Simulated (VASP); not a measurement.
# CaO: kinetic-energy density

CaO, Fm-3m (no. 225), 2 atoms in the cell. PBE; PAW potentials Ca_sv, O (PBE set).

## Input

INCAR:
```
SYSTEM = CaO
PREC = Accurate ; ENCUT = 520
EDIFF = 1E-7 ; ISMEAR = 0
SIGMA = 0.02 ; LREAL = .FALSE.
LASPH = .TRUE. ; ALGO = Normal
NELM = 100 ; ISIF = 2
LWAVE = .FALSE. ; LCHARG = .TRUE.
LTAU = .TRUE.
```

KPOINTS:
```
k-points
0
Gamma
  8 8 8
```

POSCAR:
```
CaO
1.0
    0.0000000000      2.4035556960      2.4035556960
    2.4035556960      0.0000000000      2.4035556960
    2.4035556960      2.4035556960      0.0000000000
Ca O
1 1
Direct
    0.0000000000      0.0000000000      0.0000000000
    0.5000000000      0.5000000000      0.5000000000
```

Commands:
```
cat potpaw_PBE.64/Ca_sv/POTCAR potpaw_PBE.64/O/POTCAR > POTCAR
mpirun -np 1 vasp_std > vasp.out
```

## Result

- Kinetic energy of the pseudo orbitals (eV): 385.44

VASP 6.6.1 took 16 s on 1 core (Intel Xeon Platinum 8124M @ 3.00GHz (Skylake/Cascade Lake)), a shared host.
